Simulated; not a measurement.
**Exact exchange in RbGdS2: computed gaps, pressures and moments at one geometry**

```
Rb Gd S
1.0
     2.05364    1.18567    7.64345
    -2.05364    1.18567    7.64345
     0.00000   -2.37134    7.64345
Rb Gd S
1 1 2
Direct
  0.50000 0.50000 0.50000
  0.00000 0.00000 0.00000
  0.26818 0.26818 0.26818
  0.73182 0.73182 0.73182
```

All runs: unnamed code, plane waves and PAW, scalar-relativistic (no spin–orbit coupling), 4×4×4 k-mesh, Gaussian smearing of 0.05 eV. Semilocal reference PBE +U (Gd: 6.0 eV), ferromagnetic start: gap 2.01 eV, pressure 0.8 GPa, largest spin moment 6.99 μB. The hybrids carry no U and start from the reference's converged state.

(1) Order these functionals by the gap that they give, smallest first.
A. HSE06-type hybrid with an exact-exchange fraction of 0.5, ferromagnetic start
B. HSE06-type hybrid with an exact-exchange fraction of 0.15, ferromagnetic start
C. revPBE0, ferromagnetic start
D. PBE0-type hybrid with an exact-exchange fraction of 0.15, ferromagnetic start

(2) What are the full results?

Results:

(1) B (2.57 eV), D (2.99 eV), C (3.74 eV), A (3.95 eV).

(2) 
```json
{"functional": "HSE06-type hybrid with an exact-exchange fraction of 0.15, ferromagnetic start", "gap": "2.57 eV", "pressure (GPa)": "0.4", "largest spin moment in an atom's sphere (μB)": "6.97", "cutoff (eV)": "420", "core-seconds": "210"}
{"functional": "PBE0-type hybrid with an exact-exchange fraction of 0.15, ferromagnetic start", "gap": "2.99 eV", "pressure (GPa)": "0.3", "largest spin moment in an atom's sphere (μB)": "6.97", "cutoff (eV)": "420", "core-seconds": "190"}
{"functional": "revPBE0, ferromagnetic start", "gap": "3.74 eV", "pressure (GPa)": "1.3", "largest spin moment in an atom's sphere (μB)": "6.99", "cutoff (eV)": "420", "core-seconds": "220"}
{"functional": "HSE06-type hybrid with an exact-exchange fraction of 0.5, ferromagnetic start", "gap": "3.95 eV", "pressure (GPa)": "-0.1", "largest spin moment in an atom's sphere (μB)": "7.01", "cutoff (eV)": "420", "core-seconds": "230"}
```

On shared hosts the hybrid runs at the reference's cutoff took roughly 23 to 27 times the core time of the semilocal one on the same mesh from its converged state, with some more bands.

Caveats: core times come from shared hosts and scatter; gaps are read on a coarse mesh; not tested for a lower state; only parallel moments were run, and the real order may differ; state of the open shells carried from another run; stress loosely converged; the cell was built on a prototype listed for this compound, which may not be its ambient form.

The gap depends strongly on both the amount and the range of exact exchange. Within the screened form, raising the fraction from 0.15 to 0.5 widens it from 2.57 to 3.95 eV. At a fixed fraction of 0.15, restoring the long-range part gives 2.99 eV. Nonlocal exchange lowers occupied states relative to empty ones, and screening removes part of that separation. This is why revPBE0 comes close to the screened hybrid with the largest fraction, though its different semilocal exchange may also contribute.

The gadolinium moment, by contrast, hardly changes and stays near 7 μB, as expected for trivalent Gd with a half-filled, compact 4f shell. The gap itself probably runs from sulfur p states to mainly gadolinium d states, with the occupied and empty f levels split to either side by strong intra-shell exchange and repulsion. The sensitivity of the gap therefore need not imply any change in the f occupation. Without a measured gap or an independent estimate of the dielectric screening, the spread doesn't single out a best exchange fraction.

Hardware used for the timed runs behind this: 4 threads of Arm Neoverse V1. The machines were shared with other jobs. The program was a development build.
